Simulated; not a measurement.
This is a relaxation of cell and atoms with a plane-wave code on an ordered 8-atom cell of B₄SbP₃ on the zincblende lattice (Pmm2); the level of theory is PBE. It starts from a guessed cell.

```yaml
crystal:
  lattice:
    - [3.2327549129, 0.0, 0.0]
    - [0.0, 6.4655098257, 0.0]
    - [0.0, 0.0, 4.5718058416]
  atoms:
    - { symbol: P, position: [0.0, 0.25, 0.0] }
    - { symbol: B, position: [0.5, 0.25, 0.75] }
    - { symbol: P, position: [0.5, 0.0, 0.5] }
    - { symbol: B, position: [0.0, 0.0, 0.25] }
    - { symbol: P, position: [0.0, 0.75, 0.0] }
    - { symbol: B, position: [0.5, 0.75, 0.75] }
    - { symbol: Sb, position: [0.5, 0.5, 0.5] }
    - { symbol: B, position: [0.0, 0.5, 0.25] }
kpoints:
  mp_grid: { grid: [8, 4, 6] }
hamiltonian:
  xc: pbe
scf:
  occupations: { method: fermi_dirac, width: 0.02 }
relax:
  f_tol: 0.005
  cell: {}
```

The trajectory has 9 recorded frames, each with positions in Å and forces in eV/Å. The last, and any step after a large change of cell, is solved on a basis re-selected at its cell; pressure is positive in compression.

Step 1: energy 0.0 meV/atom from step 1, largest force component 5.546 eV/Å, pressure +22.95 GPa
```xyz
8
Lattice="3.2328 0.0000 0.0000 0.0000 6.4655 0.0000 0.0000 0.0000 4.5718" Properties=species:S:1:pos:R:3:forces:R:3 pbc="T T T"
P     0.0000    1.6164    0.0000    0.0000   -0.2901    0.0142
B     1.6164    1.6164    3.4289    0.0000   -4.0251    2.7247
P     1.6164    0.0000    2.2859    0.0000    0.0000    0.3812
B     0.0000    0.0000    1.1430    0.0000    0.0000    0.0860
P     0.0000    4.8491    0.0000    0.0000    0.2901    0.0142
B     1.6164    4.8491    3.4289    0.0000    4.0251    2.7247
Sb    1.6164    3.2328    2.2859    0.0000    0.0000   -0.3994
B     0.0000    3.2328    1.1430    0.0000    0.0000   -5.5457
```

Step 2: energy -234.8 meV/atom from step 1, largest force component 0.946 eV/Å, pressure +3.68 GPa
```xyz
8
Lattice="3.3244 0.0000 0.0000 0.0000 6.6319 0.0000 0.0000 0.0000 4.6796" Properties=species:S:1:pos:R:3:forces:R:3 pbc="T T T"
P     0.0000    1.5727   -0.0008    0.0000    0.4905    0.0463
B     1.6622    1.5413    3.5841    0.0000   -0.9458    0.0669
P     1.6622    0.0000    2.3504    0.0000    0.0000    0.5018
B     0.0000    0.0000    1.2258    0.0000    0.0000    0.0462
P     0.0000    5.0593   -0.0008    0.0000   -0.4905    0.0463
B     1.6622    5.0907    3.5841    0.0000    0.9458    0.0669
Sb    1.6622    3.3160    2.3264    0.0000    0.0000    0.0707
B     0.0000    3.3160    0.9696    0.0000    0.0000   -0.8452
```

Step 3: energy -244.8 meV/atom from step 1, largest force component 0.254 eV/Å, pressure +0.66 GPa
```xyz
8
Lattice="3.3104 0.0000 0.0000 0.0000 6.6900 0.0000 0.0000 0.0000 4.7415" Properties=species:S:1:pos:R:3:forces:R:3 pbc="T T T"
P     0.0000    1.5933    0.0023    0.0000    0.1630   -0.0141
B     1.6552    1.5170    3.6307    0.0000   -0.2507    0.0616
P     1.6552    0.0000    2.3864    0.0000    0.0000    0.1858
B     0.0000    0.0000    1.2342    0.0000    0.0000    0.2150
P     0.0000    5.0967    0.0023    0.0000   -0.1630   -0.0141
B     1.6552    5.1731    3.6307    0.0000    0.2507    0.0616
Sb    1.6552    3.3450    2.3801    0.0000    0.0000   -0.2542
B     0.0000    3.3450    0.9578    0.0000    0.0000   -0.2415
```

**Question.** Estimate where the relaxation ends.

**Answer.**
Step 4: energy -246.6 meV/atom from step 1, largest force component 0.143 eV/Å, pressure +0.35 GPa
```xyz
8
Lattice="3.3335 0.0000 0.0000 0.0000 6.6714 0.0000 0.0000 0.0000 4.7308" Properties=species:S:1:pos:R:3:forces:R:3 pbc="T T T"
P     0.0000    1.5910    0.0005    0.0000   -0.0231    0.0092
B     1.6667    1.5070    3.6304    0.0000   -0.0074   -0.0417
P     1.6667    0.0000    2.4015    0.0000    0.0000    0.0051
B     0.0000    0.0000    1.2653    0.0000    0.0000   -0.1433
P     0.0000    5.0803    0.0005    0.0000    0.0231    0.0092
B     1.6667    5.1644    3.6304    0.0000    0.0074   -0.0417
Sb    1.6667    3.3357    2.3414    0.0000    0.0000    0.0951
B     0.0000    3.3357    0.9223    0.0000    0.0000    0.1080
```

Step 5: energy -246.9 meV/atom from step 1, largest force component 0.010 eV/Å, pressure +0.01 GPa
```xyz
8
Lattice="3.3332 0.0000 0.0000 0.0000 6.6876 0.0000 0.0000 0.0000 4.7308" Properties=species:S:1:pos:R:3:forces:R:3 pbc="T T T"
P     0.0000    1.5952    0.0008    0.0000    0.0027    0.0040
B     1.6666    1.5087    3.6278    0.0000   -0.0036    0.0014
P     1.6666    0.0000    2.3965    0.0000    0.0000   -0.0029
B     0.0000    0.0000    1.2541    0.0000    0.0000   -0.0094
P     0.0000    5.0924    0.0008    0.0000   -0.0027    0.0040
B     1.6666    5.1789    3.6278    0.0000    0.0036    0.0014
Sb    1.6666    3.3438    2.3521    0.0000    0.0000   -0.0081
B     0.0000    3.3438    0.9326    0.0000    0.0000    0.0096
```

Step 6: energy -246.9 meV/atom from step 1, largest force component 0.002 eV/Å, pressure 0.00 GPa
```xyz
8
Lattice="3.3338 0.0000 0.0000 0.0000 6.6862 0.0000 0.0000 0.0000 4.7318" Properties=species:S:1:pos:R:3:forces:R:3 pbc="T T T"
P     0.0000    1.5952    0.0009    0.0000   -0.0019   -0.0009
B     1.6669    1.5084    3.6286    0.0000   -0.0008    0.0001
P     1.6669    0.0000    2.3966    0.0000    0.0000    0.0002
B     0.0000    0.0000    1.2537    0.0000    0.0000    0.0006
P     0.0000    5.0910    0.0009    0.0000    0.0019   -0.0009
B     1.6669    5.1779    3.6286    0.0000    0.0008    0.0001
Sb    1.6669    3.3431    2.3523    0.0000    0.0000    0.0018
B     0.0000    3.3431    0.9337    0.0000    0.0000   -0.0010
```

Step 7: energy -248.4 meV/atom from step 1, largest force component 0.002 eV/Å, pressure +0.12 GPa
```xyz
8
Lattice="3.3338 0.0000 0.0000 0.0000 6.6862 0.0000 0.0000 0.0000 4.7318" Properties=species:S:1:pos:R:3:forces:R:3 pbc="T T T"
P     0.0000    1.5952    0.0009    0.0000   -0.0018   -0.0009
B     1.6669    1.5084    3.6286    0.0000   -0.0011    0.0007
P     1.6669    0.0000    2.3966    0.0000    0.0000   -0.0001
B     0.0000    0.0000    1.2537    0.0000    0.0000    0.0002
P     0.0000    5.0910    0.0009    0.0000    0.0018   -0.0009
B     1.6669    5.1779    3.6286    0.0000    0.0011    0.0007
Sb    1.6669    3.3431    2.3523    0.0000    0.0000    0.0018
B     0.0000    3.3431    0.9337    0.0000    0.0000   -0.0016
```

Step 8: energy -248.4 meV/atom from step 1, largest force component 0.002 eV/Å, pressure -0.01 GPa
```xyz
8
Lattice="3.3347 0.0000 0.0000 0.0000 6.6884 0.0000 0.0000 0.0000 4.7332" Properties=species:S:1:pos:R:3:forces:R:3 pbc="T T T"
P     0.0000    1.5957    0.0009    0.0000   -0.0003    0.0004
B     1.6673    1.5089    3.6297    0.0000   -0.0015    0.0001
P     1.6673    0.0000    2.3975    0.0000    0.0000   -0.0001
B     0.0000    0.0000    1.2541    0.0000    0.0000   -0.0008
P     0.0000    5.0927    0.0009    0.0000    0.0003    0.0004
B     1.6673    5.1795    3.6297    0.0000    0.0015    0.0001
Sb    1.6673    3.3442    2.3531    0.0000    0.0000   -0.0015
B     0.0000    3.3442    0.9339    0.0000    0.0000    0.0015
```

Step 9: energy -248.4 meV/atom from step 1, largest force component 0.002 eV/Å, pressure -0.01 GPa
```xyz
8
Lattice="3.3347 0.0000 0.0000 0.0000 6.6884 0.0000 0.0000 0.0000 4.7332" Properties=species:S:1:pos:R:3:forces:R:3 pbc="T T T"
P     0.0000    1.5957    0.0009    0.0000   -0.0003    0.0004
B     1.6673    1.5089    3.6297    0.0000   -0.0015    0.0001
P     1.6673    0.0000    2.3975    0.0000    0.0000   -0.0001
B     0.0000    0.0000    1.2541    0.0000    0.0000   -0.0008
P     0.0000    5.0927    0.0009    0.0000    0.0003    0.0004
B     1.6673    5.1795    3.6297    0.0000    0.0015    0.0001
Sb    1.6673    3.3442    2.3531    0.0000    0.0000   -0.0015
B     0.0000    3.3442    0.9339    0.0000    0.0000    0.0016
```

The walk took 7 steps, besides SCFs solved again on a fresh basis, and changed the volume by +10.5 %. The last SCF, on a fresh basis, lies 248 meV an atom below the first. At the end: it is orthorhombic, Pmm2 (No. 25); a = 3.335 Å, b = 6.688 Å, c = 4.733 Å in the conventional setting, 13.20 Å³ an atom. P has 4 B at 1.98–2.03 Å; B has 3 P at 1.95–2.00 Å and 1 Sb at 2.24 Å; P has 4 B at 1.95–2.02 Å; B has 4 P at 2.02–2.03 Å; Sb has 4 B at 2.19–2.24 Å and 2 Sb at 3.33 Å; B has 2 P at 1.98 Å and 2 Sb at 2.19 Å.

Run as `dft run input.yaml --threads 4 --pin off --max-ram 6451MiB --backend cpu --events-out ev --progress --plain --runs-dir out`. It took 68 s on 4 threads of AMD EPYC (Zen 3), with other jobs on the host, load about 0.9 per core; peak host memory 0.52 GiB.

Computed, not measured; no magnetism was allowed, and whether the structure is a known phase isn't checked.
